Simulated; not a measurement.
Method: DFT PBE, scalar-relativistic, plane waves, PAW. Settings: cutoff 420 eV, Γ-centred meshes spaced at most about 0.3 Å⁻¹, and about 0.25 Å⁻¹ or finer for metals (2π included), Gaussian smearing. Spin is collinear in cells that carry moments; the others ran without spin or lost their moments.

All energies are static (0 K, no zero-point motion).

Question: Which of these relaxed structures of YReF3 is the lowest in energy?
1. (parallel moments up to 4.2 μB) Space group Pm-3m (No. 221), cubic, a = 4.514 Å. Around Y lie 6 F at 2.26 Å; Re has 12 F at 3.19 Å (long contacts); around F lie 2 Y at 2.26 Å, 4 Re at 3.19 Å and 8 F at 3.19 Å.
2. (no moments) Space group P4mm (No. 99), tetragonal, a = 3.469 Å, c = 5.495 Å. Around Y lie 8 F at 2.36–2.46 Å and 4 Re at 3.26 Å; around Re lie 1 F at 2.04 Å, 4 F at 2.46 Å and 4 Y at 3.26 Å; around F on a site of symmetry 4mm lie 1 Re at 2.04 Å, 4 F at 2.43 Å and 4 Y at 2.46 Å; around F on a site of symmetry 2mm lie 2 Y at 2.36 Å, 6 F at 2.43–2.45 Å and 2 Re at 2.46 Å.

Answer: 1. The other, cell 2, lies 54 meV/atom higher. Forms: cell 1 cubic perovskite type, Pm-3m; cell 2 P4mm. Counting F atoms around Re and Y (those within 1.25 times the shortest such distance or 1.15 times the sum of covalent radii; a plus sign parts nearer from farther groups; the shortest distance is added where it is long for a bond): cell 1 has Y 6, Re 12 from 3.2 Å; cell 2 has Y 8, Re 1+4. Both come from invented guesses.

These runs have no spin–orbit coupling, which can matter for Re. In P4mm an odd number of electrons in the primitive cell allows no gap without spin; a larger cell or a magnetic state could open one. The magnetic state reached may not be the lowest. Cells relaxed within their symmetry can be saddle points. Some structure types and database cells were kept out of the candidates from the start, so a known form may be missing.
